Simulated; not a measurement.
Method: DFT PBE, scalar-relativistic, plane waves, PAW. Several structures of SiGe4W were relaxed, and the powder pattern of one of them was computed from 10° to 70° in 2θ (λ = 1.5406 Å; lines under 1 % are left out).

Cu Kα1 powder pattern (kinematic, no thermal factors).
```json
{"2θ (°)": "13.74", "relative intensity": "82"}
{"2θ (°)": "17.91", "relative intensity": "100"}
{"2θ (°)": "18.23", "relative intensity": "44"}
{"2θ (°)": "21.53", "relative intensity": "18"}
{"2θ (°)": "21.75", "relative intensity": "6"}
{"2θ (°)": "23.50", "relative intensity": "6"}
{"2θ (°)": "24.19", "relative intensity": "10"}
{"2θ (°)": "24.34", "relative intensity": "10"}
{"2θ (°)": "27.67", "relative intensity": "23"}
{"2θ (°)": "28.44", "relative intensity": "2"}
{"2θ (°)": "28.62", "relative intensity": "4"}
{"2θ (°)": "31.41", "relative intensity": "13"}
{"2θ (°)": "31.91", "relative intensity": "6"}
{"2θ (°)": "32.00", "relative intensity": "4"}
{"2θ (°)": "34.37", "relative intensity": "6"}
{"2θ (°)": "35.18", "relative intensity": "17"}
{"2θ (°)": "36.20", "relative intensity": "4"}
{"2θ (°)": "36.29", "relative intensity": "27"}
{"2θ (°)": "36.58", "relative intensity": "2"}
{"2θ (°)": "36.95", "relative intensity": "17"}
{"2θ (°)": "37.78", "relative intensity": "3"}
{"2θ (°)": "37.89", "relative intensity": "11"}
{"2θ (°)": "37.94", "relative intensity": "13"}
{"2θ (°)": "39.16", "relative intensity": "10"}
{"2θ (°)": "39.62", "relative intensity": "5"}
{"2θ (°)": "40.03", "relative intensity": "9"}
{"2θ (°)": "41.08", "relative intensity": "3"}
{"2θ (°)": "41.19", "relative intensity": "15"}
{"2θ (°)": "41.45", "relative intensity": "4"}
{"2θ (°)": "41.64", "relative intensity": "4"}
{"2θ (°)": "41.92", "relative intensity": "5"}
{"2θ (°)": "42.05", "relative intensity": "20"}
{"2θ (°)": "42.58", "relative intensity": "5"}
{"2θ (°)": "43.02", "relative intensity": "4"}
{"2θ (°)": "43.16", "relative intensity": "7"}
{"2θ (°)": "43.24", "relative intensity": "10"}
{"2θ (°)": "43.41", "relative intensity": "7"}
{"2θ (°)": "43.88", "relative intensity": "16"}
{"2θ (°)": "43.99", "relative intensity": "7"}
{"2θ (°)": "44.35", "relative intensity": "6"}
{"2θ (°)": "44.62", "relative intensity": "9"}
{"2θ (°)": "47.14", "relative intensity": "8"}
{"2θ (°)": "47.25", "relative intensity": "2"}
{"2θ (°)": "47.26", "relative intensity": "2"}
{"2θ (°)": "47.43", "relative intensity": "7"}
{"2θ (°)": "48.07", "relative intensity": "10"}
{"2θ (°)": "48.21", "relative intensity": "6"}
{"2θ (°)": "48.29", "relative intensity": "3"}
{"2θ (°)": "48.35", "relative intensity": "2"}
{"2θ (°)": "48.44", "relative intensity": "4"}
{"2θ (°)": "48.46", "relative intensity": "2"}
{"2θ (°)": "49.04", "relative intensity": "4"}
{"2θ (°)": "49.55", "relative intensity": "7"}
{"2θ (°)": "49.88", "relative intensity": "8"}
{"2θ (°)": "49.89", "relative intensity": "1"}
{"2θ (°)": "51.53", "relative intensity": "2"}
{"2θ (°)": "52.45", "relative intensity": "9"}
{"2θ (°)": "53.42", "relative intensity": "3"}
{"2θ (°)": "54.28", "relative intensity": "7"}
{"2θ (°)": "54.52", "relative intensity": "6"}
{"2θ (°)": "55.32", "relative intensity": "2"}
{"2θ (°)": "55.44", "relative intensity": "6"}
{"2θ (°)": "55.52", "relative intensity": "5"}
{"2θ (°)": "55.69", "relative intensity": "2"}
{"2θ (°)": "56.45", "relative intensity": "2"}
{"2θ (°)": "56.68", "relative intensity": "2"}
{"2θ (°)": "56.76", "relative intensity": "5"}
{"2θ (°)": "56.94", "relative intensity": "2"}
{"2θ (°)": "57.13", "relative intensity": "2"}
{"2θ (°)": "57.14", "relative intensity": "9"}
{"2θ (°)": "57.24", "relative intensity": "4"}
{"2θ (°)": "58.06", "relative intensity": "1"}
{"2θ (°)": "58.11", "relative intensity": "3"}
{"2θ (°)": "58.25", "relative intensity": "5"}
{"2θ (°)": "58.84", "relative intensity": "1"}
{"2θ (°)": "59.11", "relative intensity": "5"}
{"2θ (°)": "59.25", "relative intensity": "2"}
{"2θ (°)": "59.48", "relative intensity": "4"}
{"2θ (°)": "60.80", "relative intensity": "1"}
{"2θ (°)": "60.81", "relative intensity": "4"}
{"2θ (°)": "61.18", "relative intensity": "2"}
{"2θ (°)": "61.55", "relative intensity": "2"}
{"2θ (°)": "61.94", "relative intensity": "2"}
{"2θ (°)": "65.54", "relative intensity": "2"}
{"2θ (°)": "65.56", "relative intensity": "1"}
{"2θ (°)": "65.61", "relative intensity": "3"}
{"2θ (°)": "66.06", "relative intensity": "2"}
{"2θ (°)": "66.29", "relative intensity": "2"}
{"2θ (°)": "66.54", "relative intensity": "2"}
{"2θ (°)": "66.89", "relative intensity": "2"}
{"2θ (°)": "66.91", "relative intensity": "4"}
{"2θ (°)": "68.17", "relative intensity": "2"}
{"2θ (°)": "68.34", "relative intensity": "2"}
{"2θ (°)": "68.35", "relative intensity": "1"}
{"2θ (°)": "68.40", "relative intensity": "3"}
{"2θ (°)": "68.79", "relative intensity": "2"}
```

**Question.** Which structure gives it?
A.

```
Si Ge W
1.0
     4.91703    0.00000    0.00000
    -0.45171    4.96265    0.00000
    -0.72866   -0.50931    6.44159
Si Ge W
1 4 1
Direct
  0.64680 0.74189 0.33423
  0.40892 0.00982 0.98991
  0.89490 0.46129 0.07251
  0.90984 0.88152 0.66637
  0.22932 0.94281 0.39329
  0.91021 0.96267 0.04369
```

B.

```
Si Ge W
1.0
     4.24704   -4.38699    0.00000
     4.24704    4.38699    0.00000
     0.00000    0.00000    3.51447
Si Ge W
1 4 1
Cartesian
  4.2470 0.0000 1.7572
  4.2470 -2.5550 1.7572
  4.2470 2.5550 1.7572
  2.4808 0.0000 0.0000
  6.0132 0.0000 0.0000
  0.0000 0.0000 0.0000
```

C.

```
Si Ge W
1.0
     0.00000    3.75269    3.75269
     3.75269    0.00000    3.75269
     3.75269    3.75269    0.00000
Si Ge W
1 4 1
Direct
  0.00000 0.00000 0.00000
  0.37549 0.37549 0.37549
  0.87354 0.37549 0.37549
  0.37549 0.37549 0.87354
  0.37549 0.87354 0.37549
  0.75000 0.75000 0.75000
```

D.

```
Si Ge W
1.0
     3.38047    0.00000    0.00000
    -1.69023    2.92757    0.00000
     0.00000    0.00000   10.81190
Si Ge W
1 4 1
Cartesian
  0.0000 0.0000 5.4059
  1.6902 0.9759 9.0492
  1.6902 0.9759 3.7678
  0.0000 1.9517 7.0440
  0.0000 1.9517 1.7627
  0.0000 0.0000 0.0000
```

**Answer.** A. Its strongest line, at 2θ = 17.91°, has d = λ/(2 sin θ) = 4.947 Å and is the (0 1 0) reflection of the conventional P1 cell with a = 4.917 Å, b = 4.983 Å, c = 6.503 Å, α = 93.9°, β = 96.4°, γ = 95.2°. The others have their strongest lines at 32.6° (B); 39.8° (C); 34.8° (D).

The cells needn't be stable.
